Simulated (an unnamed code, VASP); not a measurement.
# Al4H6O9 (hydroxylated alpha-Al2O3(0001)) in two plane-wave programs

One calculation is typed for both programs; each brings its own data sets. How far apart do they land? The cell is taken from a series of runs on this material, whose earlier steps may have relaxed, scaled, displaced or heated it; both programs get it as it stands.

Method: plane waves, with VASP 6.6.1 beside it; r2SCAN with D4, in the unnamed code.

### 1. Starting point

The cell holds 76 atoms: 16 Al, 36 O and 24 H. Its edges and angles: a = 9.580 Å, b = 9.580 Å, c = 22.300 Å, α = 90.0°, β = 90.0°, γ = 120.0°. It derives from Al2O3 (hydroxylated alpha-Al2O3(0001)). As first built, before any earlier steps moved the atoms or strained the cell (in the runner's words): corundum (0001), 2 x 2 cells, three layers of O, the outer two all OH (lattice constants typed as starting values near PBE's), lower atoms held. Vacuum lies along c.

### 2. The unnamed code: single point, r2SCAN with D4

The unnamed code runs on its default PAW (the set named soft_2) files.

A single point takes one fixed geometry, so differences don't come from the geometry; what else differs is listed under the comparison.

File input.yaml:

```yaml
crystal:
  lattice:
    - [9.58, 0.0, 0.0]
    - [-4.79, 8.29652, 0.0]
    - [0.0, 0.0, 22.3]
  atoms:
    - { symbol: Al, position: [0.00466, 0.99967, 0.14506] }
    - { symbol: Al, position: [0.34142, 0.17341, 0.22808] }
    - { symbol: Al, position: [0.17243, 0.33447, 0.1296] }
    - { symbol: Al, position: [0.17153, 0.3337, 0.24452] }
    - { symbol: O, position: [0.16027, 0.99713, 0.08897] }
    - { symbol: O, position: [0.00684, 0.15992, 0.09075] }
    - { symbol: O, position: [0.34593, 0.35099, 0.08852] }
    - { symbol: O, position: [0.50041, 0.17582, 0.28312] }
    - { symbol: O, position: [0.33403, 0.32435, 0.28389] }
    - { symbol: O, position: [0.18257, 0.01221, 0.28228] }
    - { symbol: O, position: [0.01668, 0.3356, 0.18515] }
    - { symbol: O, position: [0.17307, 0.1801, 0.18612] }
    - { symbol: O, position: [0.32582, 0.49255, 0.18634] }
    - { symbol: Al, position: [0.0072, 0.50402, 0.14341] }
    - { symbol: Al, position: [0.33685, 0.66977, 0.22818] }
    - { symbol: Al, position: [0.18068, 0.84177, 0.1301] }
    - { symbol: Al, position: [0.17512, 0.83809, 0.24398] }
    - { symbol: O, position: [0.15963, 0.49363, 0.08782] }
    - { symbol: O, position: [0.02168, 0.67046, 0.08692] }
    - { symbol: O, position: [0.35142, 0.85359, 0.08948] }
    - { symbol: O, position: [0.49651, 0.67336, 0.28413] }
    - { symbol: O, position: [0.33308, 0.82308, 0.28425] }
    - { symbol: O, position: [0.17625, 0.50732, 0.2806] }
    - { symbol: O, position: [0.01821, 0.83633, 0.18705] }
    - { symbol: O, position: [0.17137, 0.68092, 0.18647] }
    - { symbol: O, position: [0.32971, 0.99444, 0.18653] }
    - { symbol: Al, position: [0.5093, 0.00478, 0.14351] }
    - { symbol: Al, position: [0.84098, 0.16902, 0.22908] }
    - { symbol: Al, position: [0.67219, 0.33892, 0.12895] }
    - { symbol: Al, position: [0.67573, 0.33266, 0.24257] }
    - { symbol: O, position: [0.66384, 0.00015, 0.08961] }
    - { symbol: O, position: [0.51036, 0.16528, 0.08959] }
    - { symbol: O, position: [0.8434, 0.354, 0.08652] }
    - { symbol: O, position: [0.99926, 0.17426, 0.2836] }
    - { symbol: O, position: [0.83522, 0.32202, 0.2827] }
    - { symbol: O, position: [0.68057, 0.00794, 0.28245] }
    - { symbol: O, position: [0.51969, 0.33875, 0.18608] }
    - { symbol: O, position: [0.67472, 0.18333, 0.18569] }
    - { symbol: O, position: [0.83011, 0.49539, 0.18457] }
    - { symbol: Al, position: [0.50269, 0.50417, 0.14446] }
    - { symbol: Al, position: [0.83915, 0.66943, 0.22757] }
    - { symbol: Al, position: [0.67546, 0.84003, 0.1284] }
    - { symbol: Al, position: [0.67017, 0.83541, 0.24271] }
    - { symbol: O, position: [0.65707, 0.49809, 0.08752] }
    - { symbol: O, position: [0.50793, 0.66727, 0.0914] }
    - { symbol: O, position: [0.84665, 0.84777, 0.08921] }
    - { symbol: O, position: [0.0012, 0.68214, 0.28563] }
    - { symbol: O, position: [0.82298, 0.81659, 0.28648] }
    - { symbol: O, position: [0.68979, 0.5042, 0.28556] }
    - { symbol: O, position: [0.51823, 0.83703, 0.18667] }
    - { symbol: O, position: [0.67008, 0.67814, 0.18713] }
    - { symbol: O, position: [0.82889, 0.98926, 0.18747] }
    - { symbol: H, position: [0.10072, 0.95211, 0.05214] }
    - { symbol: H, position: [0.02722, 0.13622, 0.05062] }
    - { symbol: H, position: [0.34563, 0.24834, 0.08789] }
    - { symbol: H, position: [0.48672, 0.22292, 0.31949] }
    - { symbol: H, position: [0.43091, 0.43083, 0.28571] }
    - { symbol: H, position: [0.22751, 0.03629, 0.32219] }
    - { symbol: H, position: [0.11226, 0.45217, 0.0489] }
    - { symbol: H, position: [0.07383, 0.66516, 0.05041] }
    - { symbol: H, position: [0.35782, 0.75476, 0.0872] }
    - { symbol: H, position: [0.47316, 0.71488, 0.32004] }
    - { symbol: H, position: [0.43518, 0.92587, 0.28517] }
    - { symbol: H, position: [0.19895, 0.52715, 0.32282] }
    - { symbol: H, position: [0.76923, 0.09854, 0.08726] }
    - { symbol: H, position: [0.52907, 0.13152, 0.05089] }
    - { symbol: H, position: [0.85345, 0.41008, 0.04919] }
    - { symbol: H, position: [0.00742, 0.07665, 0.28542] }
    - { symbol: H, position: [0.94118, 0.42008, 0.28396] }
    - { symbol: H, position: [0.73752, 0.04146, 0.32026] }
    - { symbol: H, position: [0.59222, 0.45573, 0.05152] }
    - { symbol: H, position: [0.51641, 0.64793, 0.04939] }
    - { symbol: H, position: [0.84097, 0.74282, 0.0878] }
    - { symbol: H, position: [0.98926, 0.74121, 0.31864] }
    - { symbol: H, position: [0.75832, 0.74072, 0.31756] }
    - { symbol: H, position: [0.75941, 0.51138, 0.31848] }
kpoints:
  mp_grid: { grid: [1, 1, 1] }
hamiltonian:
  xc: r2scan
  dispersion: d4
scf:
  occupations: { method: fermi_dirac, width: 0.025 }
output:
  forces: true
```

Command:

```bash
dft run input.yaml --threads 4 --pin off --max-ram 8192MiB --backend cpu --events-out ev --progress --plain --runs-dir out
```

Numbers of over 12 decimals in the logs are rounded to 6 here.

What it wrote:

```text
Engine: dft, aarch64-unknown-linux-gnu
Pseudopotentials: kind: paw
Pseudopotential: Al, paw, valence charge 3, recommended cutoff 500 eV (meta_gga), Al.paw
Pseudopotential: O, paw, valence charge 6, recommended cutoff 500 eV (meta_gga), O.paw
Pseudopotential: H, paw, valence charge 1, recommended cutoff 500 eV (meta_gga), H.paw
Functional definition: r2SCAN
  parameter k0 = 0.174
  parameter k1 = 0.065
  parameter a1 = 4.9479
  exchange = r2scan_x(k0 = k0, k1 = k1, a1 = a1)
  correlation = r2scan_c
Crystal: 76 atoms, lattice volume = 1772.419 Å³
Basis set: ecut = 500 eV, 45111 PW (Γ), exchange–correlation on 288×288×720 points (64 copies of the dense FFT grid, shifted against one another)
Bands: 220, of which v1, the nominal top of the filled ones, is band 144 counted from 1 (143 counted from 0)
Symmetry: 1 space group operations
Space group: P1 (ITA 1), of the structure as read, at distance tolerance 1.2e-4 Å
k-points: 1
Non-local potential: Al, projectors of the file, l = 0: 2, l = 1: 2, l = 2: 1
Non-local potential: O, projectors of the file, l = 0: 2, l = 1: 2, l = 2: 1
Non-local potential: H, projectors of the file, l = 0: 2, l = 1: 1
PAW form: soft (Blöchl's): semilocal exchange-correlation on the pseudo side does not see the compensation charge
PAW frozen core: Al, regenerated for the run's functional (the file was generated under x = pbe(κ = 0.804, μ = 0.219515), c = pbe(β = 0.066725))
PAW frozen core: O, regenerated for the run's functional (the file was generated under x = pbe(κ = 0.804, μ = 0.219515), c = pbe(β = 0.066725))
PAW one-centre angular grid: Al, 302 points (default); XC on 160 Gauss nodes
PAW one-centre angular grid: O, 302 points (default); XC on 160 Gauss nodes
PAW one-centre angular grid: H, 302 points (default); XC on 160 Gauss nodes
Initial density: superposition of atomic densities (neutral atoms: chi_scale 0, normalization atom), corrected by the library's trained network
Initial wavefunctions: pseudopotential atomic-orbital guess
Functional: x = r2scan, c = r2scan; τ floored in thin density (d = 2e-4 eV/Å³)
SCF iter   1: F=—  HF=-29571.454613 eV  |F-HF|=—  |Δ(HF+E_count)|=         —  Δρ=4.52e-3  dr2=3.74e-1  dr2_τ=4.37e0  ethr=1.77e-3  ⟨swp⟩=8.0  Hψ=1099  notcnv=0  defer=50
preconditioner: auto → Resta (q_TF=auto, 2.015 Å⁻¹)  ε∞=1.8  [insulator: Δε(μ)=5.094 eV  Ē_g=16.655 eV  σ=0.025 eV  W_gap=1.00  n_scr=224 (ndim 8)  ℏωp=15.0 eV  f_vac=0.655  D(μ)=0.00/eV (n_scr^D=0)  ε∞_Penn≈1.8  vacuum switching on, ρ_ref=2.0e-2 e/Å³]
SCF iter   2: F=—  HF=-29572.910988 eV  |F-HF|=—  |Δ(HF+E_count)|=    1.46e0  Δρ=2.85e-3  dr2=7.84e-2  dr2_τ=9.93e-3  ethr=1.30e-4  ⟨swp⟩=3.0  Hψ=413  notcnv=0  defer=68
SCF iter   3: F=—  HF=-29572.895729 eV  |F-HF|=—  |Δ(HF+E_count)|=   1.53e-2  Δρ=8.19e-4  dr2=7.79e-3  dr2_τ=1.67e-3  ethr=2.72e-5  ⟨swp⟩=4.0  Hψ=277  notcnv=0  defer=14
automatic band count: iteration 3 solves 166 bands in place of 220: the levels show a gap, and the empty bands left out lie too high to hold charge; the band table lists the bands solved (type scf.n_extra_bands for more)
SCF iter   4: F=—  HF=-29572.897190 eV  |F-HF|=—  |Δ(HF+E_count)|=   1.46e-3  Δρ=2.75e-4  dr2=8.46e-4  dr2_τ=2.27e-4  ethr=2.70e-6  ⟨swp⟩=3.0  Hψ=312  notcnv=0  defer=14
SCF iter   5: F=—  HF=-29572.897073 eV  |F-HF|=—  |Δ(HF+E_count)|=   1.17e-4  Δρ=7.37e-5  dr2=3.81e-5  dr2_τ=1.01e-5  ethr=2.94e-7  ⟨swp⟩=3.0  Hψ=330  notcnv=0  defer=14
SCF iter   6: F=—  HF=-29572.897938 eV  |F-HF|=—  |Δ(HF+E_count)|=   8.65e-4  Δρ=2.05e-5  dr2=5.91e-6  dr2_τ=6.55e-7  ethr=1.32e-8  ⟨swp⟩=2.0  Hψ=309  notcnv=0  defer=14
SCF iter   7: F=—  HF=-29572.897939 eV  |F-HF|=—  |Δ(HF+E_count)|=   1.37e-6  Δρ=4.46e-6  dr2=2.00e-7  dr2_τ=3.62e-8  ethr=2.05e-9  ⟨swp⟩=3.0  Hψ=415  notcnv=0  defer=14
SCF iter   8: F=-29572.897940 eV  HF=-29572.897940 eV  |F-HF|=2.00e-8  |Δ(HF+E_count)|=   1.75e-7  Δρ=1.75e-6  dr2=3.39e-8  dr2_τ=5.91e-9  ethr=3.47e-11  ⟨swp⟩=5.0  Hψ=660  notcnv=0
SCF 1 converged in 8 iterations: F = -29572.897940 eV  dr2 = 3.39e-8
  greatest PAW one-centre occupation: 0.872 electrons in one spin orbital (limit 2), on the O atom at site 47 (counted from 0), in its partial waves of l = 0
SCF converged after 8 iterations
Free energy (F): -29572.897940 eV
Harris-Foulkes:  -29572.897940 eV  (|F-HF|=2.00e-8)
Internal energy: -29572.897940 eV  (E = F + TS)
E sigma→0 (E₀):  -29572.897940 eV
Fermi energy:    -0.086303 eV
--- Per-component energies (eV) ---
  E_band       = -2771.832699
  E_kinetic    = 7222.607559
  E_local      = -193427.506055  (includes V_loc(G=0)·N_el)
  E_nonlocal   = 1888.831416
  E_hartree    = 93685.005286
  E_xc         = -3492.083245
  E_vxc        = -4688.211211  (∫ρ·V_xc dr)
  E_paw        = -13368.200985  (= ΣΔE_a)
  E_vpaw       = -1434.811585  (= ΣTr[D̂ρ^β])
  E_aug_tail   = 0.026878  (compensation charges beyond the density's cutoff)
  E_vtau       = 297.219212  (kinetic-family band-sum trace: ∫τ·v_τ [+ j·A + Jᵃ·Aᵃ] dr)
  E_ewald      = 77923.977776
  E_disp       = -3.444967  (pairwise vdW)
  E_core_change = -2.111602  (= ΣΔE_core)
  E_smearing   = -0.000000  (= −TS)
  E_closure    = -0.000000  (closes the sum)
  Σ components = -29572.897940   (vs F -29572.897940, Δ=0.00e0)
--- Forces (eV/Å), atoms counted from 1 ---
  atom   1  Al     0.06255733     0.08696455    -0.19330496
  atom   2  Al     0.00542726    -0.03540258     0.03495873
  atom   3  Al    -0.02194771    -0.01526560    -0.12405666
  atom   4  Al     0.01372765     0.02901039     0.04102316
  atom   5  O     -0.11489101    -0.29175588    -0.03370236
  atom   6  O      0.31101542     0.03274889    -0.17607352
  atom   7  O      0.05665207    -0.34692591     0.29071760
  atom   8  O     -0.20702648     0.33222163     0.07563908
  atom   9  O      0.02947281     0.26639331    -0.26096029
  atom  10  O      0.32788703     0.00258466     0.11134666
  atom  11  O      0.05915295     0.00465144     0.00742817
  atom  12  O     -0.03186751     0.06291455     0.01147951
  atom  13  O     -0.01057648    -0.08913382    -0.00423088
  atom  14  Al     0.00148532    -0.02001720    -0.09795696
  atom  15  Al    -0.00277377    -0.01718165     0.03340568
  atom  16  Al    -0.01527918    -0.07051538    -0.27590854
  atom  17  Al    -0.01221154    -0.03984408     0.05355598
  atom  18  O     -0.14434401    -0.22407386    -0.11675573
  atom  19  O      0.32891843     0.00467124    -0.06349056
  atom  20  O      0.06460635    -0.30366948     0.27783065
  atom  21  O     -0.20647699     0.31824193     0.07238420
  atom  22  O      0.08262306     0.26358714    -0.26021355
  atom  23  O      0.21938457     0.01479040     0.13158668
  atom  24  O      0.06561527    -0.01478809    -0.00252916
[...]
atom  69  H     -0.27344959    -0.37275977     0.00012368
  atom  70  H     -0.15614149    -0.11834868    -0.33372646
  atom  71  H      0.20988289     0.16212529     0.49467662
  atom  72  H     -0.03793815     0.10128236     0.54188020
  atom  73  H     -0.26563994     0.43987935    -0.00333385
  atom  74  H      0.18578019    -0.20749967    -0.28795597
  atom  75  H      0.09810340     0.29153216    -0.26618300
  atom  76  H     -0.29444745    -0.02121647    -0.28623614
  max |Σ_I F_I| component: 6.10e-5 eV/Å
```

Wall time 33 s (4 threads of Arm Neoverse V2, shared host); peak memory 4.8 GiB.

### 3. VASP: single point, r2SCAN with D4

The same cell, functional, mesh and smearing now go to VASP, with its own data sets.

Lines of VASP's logs that name or quote its potential files are left out.

File INCAR:

```
SYSTEM = Al4H6O9
PREC = Accurate
ENCUT = 580
EDIFF = 1E-06
NELM = 120
ISMEAR = -1
SIGMA = 0.025
LREAL = Auto
ALGO = Normal
METAGGA = R2SCAN
IVDW = 13
VDW_S6 = 1
VDW_S8 = 0.6018749
VDW_A1 = 0.51559235
VDW_A2 = 5.77342911
LASPH = .TRUE.
NBANDS = 200
LORBIT = 11
LWAVE = .FALSE.
LCHARG = .FALSE.
ISIF = 2
GGA_COMPAT = .FALSE.
EFERMI = MIDGAP
LMIXTAU = .TRUE.
NCORE = 2
```

File POSCAR:

```
Al4H6O9
1.0
    9.5800000000      0.0000000000      0.0000000000
   -4.7900000000      8.2965200000      0.0000000000
    0.0000000000      0.0000000000     22.3000000000
Al O H
16 36 24
Direct
    0.0046600000      0.9996700000      0.1450600000
    0.3414200000      0.1734100000      0.2280800000
    0.1724300000      0.3344700000      0.1296000000
    0.1715300000      0.3337000000      0.2445200000
    0.0072000000      0.5040200000      0.1434100000
    0.3368500000      0.6697700000      0.2281800000
    0.1806800000      0.8417700000      0.1301000000
    0.1751200000      0.8380900000      0.2439800000
    0.5093000000      0.0047800000      0.1435100000
    0.8409800000      0.1690200000      0.2290800000
    0.6721900000      0.3389200000      0.1289500000
    0.6757300000      0.3326600000      0.2425700000
    0.5026900000      0.5041700000      0.1444600000
    0.8391500000      0.6694300000      0.2275700000
    0.6754600000      0.8400300000      0.1284000000
    0.6701700000      0.8354100000      0.2427100000
    0.1602700000      0.9971300000      0.0889700000
    0.0068400000      0.1599200000      0.0907500000
    0.3459300000      0.3509900000      0.0885200000
    0.5004100000      0.1758200000      0.2831200000
    0.3340300000      0.3243500000      0.2838900000
    0.1825700000      0.0122100000      0.2822800000
    0.0166800000      0.3356000000      0.1851500000
    0.1730700000      0.1801000000      0.1861200000
    0.3258200000      0.4925500000      0.1863400000
    0.1596300000      0.4936300000      0.0878200000
    0.0216800000      0.6704600000      0.0869200000
    0.3514200000      0.8535900000      0.0894800000
    0.4965100000      0.6733600000      0.2841300000
    0.3330800000      0.8230800000      0.2842500000
    0.1762500000      0.5073200000      0.2806000000
    0.0182100000      0.8363300000      0.1870500000
    0.1713700000      0.6809200000      0.1864700000
    0.3297100000      0.9944400000      0.1865300000
    0.6638400000      0.0001500000      0.0896100000
    0.5103600000      0.1652800000      0.0895900000
    0.8434000000      0.3540000000      0.0865200000
    0.9992600000      0.1742600000      0.2836000000
    0.8352200000      0.3220200000      0.2827000000
    0.6805700000      0.0079400000      0.2824500000
    0.5196900000      0.3387500000      0.1860800000
    0.6747200000      0.1833300000      0.1856900000
    0.8301100000      0.4953900000      0.1845700000
    0.6570700000      0.4980900000      0.0875200000
    0.5079300000      0.6672700000      0.0914000000
    0.8466500000      0.8477700000      0.0892100000
    0.0012000000      0.6821400000      0.2856300000
    0.8229800000      0.8165900000      0.2864800000
    0.6897900000      0.5042000000      0.2855600000
    0.5182300000      0.8370300000      0.1866700000
    0.6700800000      0.6781400000      0.1871300000
    0.8288900000      0.9892600000      0.1874700000
    0.1007200000      0.9521100000      0.0521400000
    0.0272200000      0.1362200000      0.0506200000
    0.3456300000      0.2483400000      0.0878900000
    0.4867200000      0.2229200000      0.3194900000
    0.4309100000      0.4308300000      0.2857100000
    0.2275100000      0.0362900000      0.3221900000
    0.1122600000      0.4521700000      0.0489000000
    0.0738300000      0.6651600000      0.0504100000
    0.3578200000      0.7547600000      0.0872000000
    0.4731600000      0.7148800000      0.3200400000
    0.4351800000      0.9258700000      0.2851700000
    0.1989500000      0.5271500000      0.3228200000
    0.7692300000      0.0985400000      0.0872600000
    0.5290700000      0.1315200000      0.0508900000
    0.8534500000      0.4100800000      0.0491900000
    0.0074200000      0.0766500000      0.2854200000
    0.9411800000      0.4200800000      0.2839600000
    0.7375200000      0.0414600000      0.3202600000
    0.5922200000      0.4557300000      0.0515200000
    0.5164100000      0.6479300000      0.0493900000
    0.8409700000      0.7428200000      0.0878000000
    0.9892600000      0.7412100000      0.3186400000
    0.7583200000      0.7407200000      0.3175600000
    0.7594100000      0.5113800000      0.3184800000
```

File KPOINTS:

```
Automatic mesh
0
Gamma
1 1 1
0 0 0
```

The projector-augmented-wave data sets are Al, O and H (PBE family, release 64).

Command:

```bash
mpirun -np 8 vasp_gam
```

What it wrote:

```text
[banner, memory and clock lines left out]
running    8 mpi-ranks, on    1 nodes
[...]
|                                                                             |
|               ----> ADVICE to this user running VASP <----                  |
|                                                                             |
|     You enforced a specific xc type in the INCAR file but a different       |
|     [... a line on the potential file left out ...]
|     I HOPE YOU KNOW WHAT YOU ARE DOING!                                     |
|                                                                             |

 LDA part: xc-table for (None), standard interpolation
 POSCAR, INCAR and KPOINTS ok, starting setup
[...]
entering main loop
       N       E                     dE             d eps       ncg     rms          rms(c)
DAV:   1     0.272546095990E+04    0.27255E+04   -0.15558E+05   432   0.138E+03
DAV:   2    -0.305757955938E+03   -0.30312E+04   -0.28988E+04   512   0.329E+02
DAV:   3    -0.703491940681E+03   -0.39773E+03   -0.39575E+03   496   0.124E+02
DAV:   4    -0.712800725750E+03   -0.93088E+01   -0.92842E+01   488   0.220E+01
[...]
DAV:  66    -0.571918733381E+03   -0.20072E-05   -0.94385E-07   280   0.454E-03    0.223E-04
DAV:  67    -0.571918740298E+03   -0.69171E-05   -0.32274E-06   376   0.785E-03    0.241E-04
DAV:  68    -0.571918740546E+03   -0.24735E-06   -0.35197E-07   272   0.279E-03
   1 F= -.57536068E+03 E0= -.57536068E+03  d E =0.000000E+00
```

OUTCAR, selected parts (step 3):

```text
  FREE ENERGIE OF THE ION-ELECTRON SYSTEM (eV)
  ---------------------------------------------------
  free  energy   TOTEN  =      -575.3606815006 eV

  energy  without entropy=     -575.3606815006  energy(sigma->0) =     -575.36068150
```

### 4. Comparison

Known differences besides the potentials themselves: VASP keeps PBE cores, the unnamed code makes them for the functional; the cutoff is 500 eV in the unnamed code and 580 eV in VASP (PREC = Accurate, projectors in real space). Total energies have different zeros and are not compared.

Compared:

```csv
quantity,unnamed code,VASP,difference
gap on the k mesh (eV),5.157,5.138,+0.019
```

Forces on 9 of the 76 atoms, those with the largest forces and the largest differences (eV/Å; atoms numbered as in POSCAR):

```csv
atom,"unnamed code x, y, z","VASP x, y, z"
H54,"-0.144, 0.088, 0.494","-0.109, 0.046, 0.331"
H59,"0.099, 0.105, 0.518","0.060, 0.059, 0.351"
H60,"-0.241, 0.036, 0.465","-0.159, 0.026, 0.308"
H66,"-0.136, 0.116, 0.512","-0.098, 0.055, 0.364"
H67,"0.034, -0.187, 0.544","0.016, -0.113, 0.385"
H71,"0.210, 0.162, 0.495","0.133, 0.116, 0.347"
H72,"-0.038, 0.101, 0.542","-0.030, 0.068, 0.379"
H74,"0.186, -0.207, -0.288","0.114, -0.129, -0.144"
H76,"-0.294, -0.021, -0.286","-0.188, -0.007, -0.144"
```

The forces differ by 73 meV/Å r.m.s., which is 47.9 % of the r.m.s. force of 0.153 eV/Å (both taken over all components). A gap on the mesh is an upper bound, since the band edges may lie between its points. Where the cell holds vacuum, a pressure given here is an average over it and none of the material.

### 5. Outcome

```yaml
r_m_s_force_difference_single_point_r2scan_with_d4: 73 meV/Å
```

In words: The r.m.s. force difference is 73 meV/Å (single point, r2SCAN with D4), beyond the 12 meV/Å picked in this series as the mark of a large difference. What causes the difference of the single point, r2SCAN with D4 pair stays open here. How closely two codes agree says nothing of how well the functional describes the real material.

[Lines on the potential files, build, host, timing and source positions are cut from VASP's logs without a mark.]

[Logs are printed without paths, hosts, clocks, repeated set-up lines and the standing remarks that a program may print on its own settings, such as how far it seeks lower states.]

[Hosts, paths, dates, database ids (printed as entryN), source tags and the programs' standing remarks are cut or masked in the printed files.]

[VASP runs that did not converge can be left out without a line of their own.]
